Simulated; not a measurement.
Computed with DFT PBE, scalar-relativistic, plane waves, PAW. All cells share a 420 eV cutoff and Γ-centred k meshes spaced about 0.3 Å⁻¹ or finer (0.25 for metals, 2π included). No spin polarisation in the final relaxations.

All energies are static (0 K, no zero-point motion). All come from trial cells, and lower structures may exist.

Question: These unrelaxed guesses for Sc₃B₂N are each relaxed within their symmetry. Order them by the energy at which they end, lowest first.
1.

```
Sc B N
1.0
     5.93000    0.00000    0.00000
     0.00000    5.93000    0.00000
     0.00000    0.00000    4.40000
Sc B N
6 4 2
Cartesian
  4.8567 1.8917 2.2000
  1.0733 4.0383 2.2000
  1.8917 1.0733 2.2000
  4.0383 4.8567 2.2000
  2.9650 2.9650 0.0000
  0.0000 0.0000 0.0000
  0.6523 2.3127 0.0000
  5.2777 3.6173 0.0000
  2.3127 5.2777 0.0000
  3.6173 0.6523 0.0000
  2.9650 2.9650 2.2000
  0.0000 0.0000 2.2000
```

2.

```
Sc B N
1.0
     1.61000   -7.45000    0.00000
     1.61000    7.45000    0.00000
     0.00000    0.00000    3.22000
Sc B N
3 2 1
Direct
  0.65100 0.34900 0.50000
  0.34900 0.65100 0.50000
  0.00000 0.00000 0.00000
  0.21900 0.78100 0.00000
  0.78100 0.21900 0.00000
  0.50000 0.50000 0.50000
```

3.

```
Sc B N
1.0
     3.15000    0.00000    0.00000
    -1.57500    2.72798    0.00000
     0.00000    0.00000    9.00000
Sc B N
3 2 1
Cartesian
  0.0000 1.8187 3.5010
  1.5750 0.9093 6.0030
  0.0000 1.8187 0.0000
  1.5750 0.9093 1.7460
  0.0000 0.0000 1.7460
  0.0000 0.0000 4.7520
```

Answer: 3 (ends in P3m1, 0 meV/atom), 2 (ends in Cmmm, 70 meV/atom), 1 (ends in P4/mbm, 255 meV/atom).

With atoms moved at random, P3m1 and Cmmm came back. Without a clear test, and held by symmetry: P4/mbm. Some candidate types were left out of the draw beforehand, so a known form may be missing.

Cost: 6 of the runs behind this (PBE cell relaxation; inputs of 6 to 12 atoms) needed 22 s to 3.5 min of wall time each (median 78 s), on one thread of Intel Xeon Platinum 8259CL (Skylake/Cascade Lake). Launch command: `dft run input.yaml --threads 1 --pin off --max-ram 2560MiB --backend cpu --events-out ev --progress --plain --runs-dir out`. The hosts were shared, and the program was a development build.
